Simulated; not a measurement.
## What DFT gives for Ge11As2

```yaml
crystal:
  lattice:
    - [3.58022, 0.00460, 0.03250]
    - [0.01065, 8.13994, 0.03556]
    - [0.09258, 0.04370, 10.56035]
  atoms:
    - { symbol: As, position: [0.01185, 0.37712, 0.00115] }
    - { symbol: As, position: [0.00890, 0.63980, 0.50269] }
    - { symbol: Ge, position: [0.48373, 0.20013, 0.41639] }
    - { symbol: Ge, position: [0.48059, 0.82187, 0.91455] }
    - { symbol: Ge, position: [0.98935, 0.70378, 0.23359] }
    - { symbol: Ge, position: [0.02609, 0.00081, 0.14066] }
    - { symbol: Ge, position: [0.96706, 0.98901, 0.64940] }
    - { symbol: Ge, position: [0.01511, 0.22085, 0.27416] }
    - { symbol: Ge, position: [0.99507, 0.78097, 0.76629] }
    - { symbol: Ge, position: [0.52030, 0.05545, 0.01155] }
    - { symbol: Ge, position: [0.48692, 0.92694, 0.49888] }
    - { symbol: Ge, position: [0.56728, 0.60494, 0.08265] }
    - { symbol: Ge, position: [0.54919, 0.37416, 0.58640] }
```

Method: r2SCAN, no spin polarisation; PAW, plane waves to 500 eV, 5×3×2 (shifted by 0, 0, 0.5 steps) mesh, fermi-dirac occupations (width 0.0429 eV), atoms fixed.

(1) Metal or insulator?

(2) What does the stress say?

(3) What do density and ELF say about some of the short contacts?

(4) Is it stable against the elements?

(5) Which atom feels the largest force, and which way?

Origin: a cell with a point defect, so it need not be a known compound. Caveats: the k mesh is coarse if the cell is a metal; atoms or cell far from equilibrium.

Results:

(1) It is a metal, with about 5 states/eV a cell as the mean within 0.25 eV of the Fermi level, mostly Ge p (66 %) and As p (22 %).

(2) The pressure is 6.2 GPa (compression positive), so with the atoms held at these fractions the cell would first expand; the forces are large, so a full relaxation may end otherwise. The principal stresses 4.1, 6.2, 8.4 GPa differ, so its shape would change too.

(3) Ge–Ge at 2.09 Å: least valence density 0.83 e/Å³ and ELF 0.66 there. As–Ge at 2.58 Å: least valence density 0.41 e/Å³ and ELF 0.67 there. Both are smooth PAW fields, read partly inside the augmentation spheres.

(4) 0.71 eV an atom against the elements' usual phases (free molecules for gases, crystals otherwise, with no correction for O₂ or N₂), so at this geometry it isn't bound against them. Relaxing would lower it.

(5) The largest is on Ge9: 4.77 eV/Å, components (0.08, -4.05, 2.52). It makes 175° with the line to a nearest neighbour, Ge7 at 2.09 Å, pointing away from it.

Timing: the run behind this (13 atoms in its input) took 2.8 min of wall time on 2 threads (processor not recorded). The program was a development build.
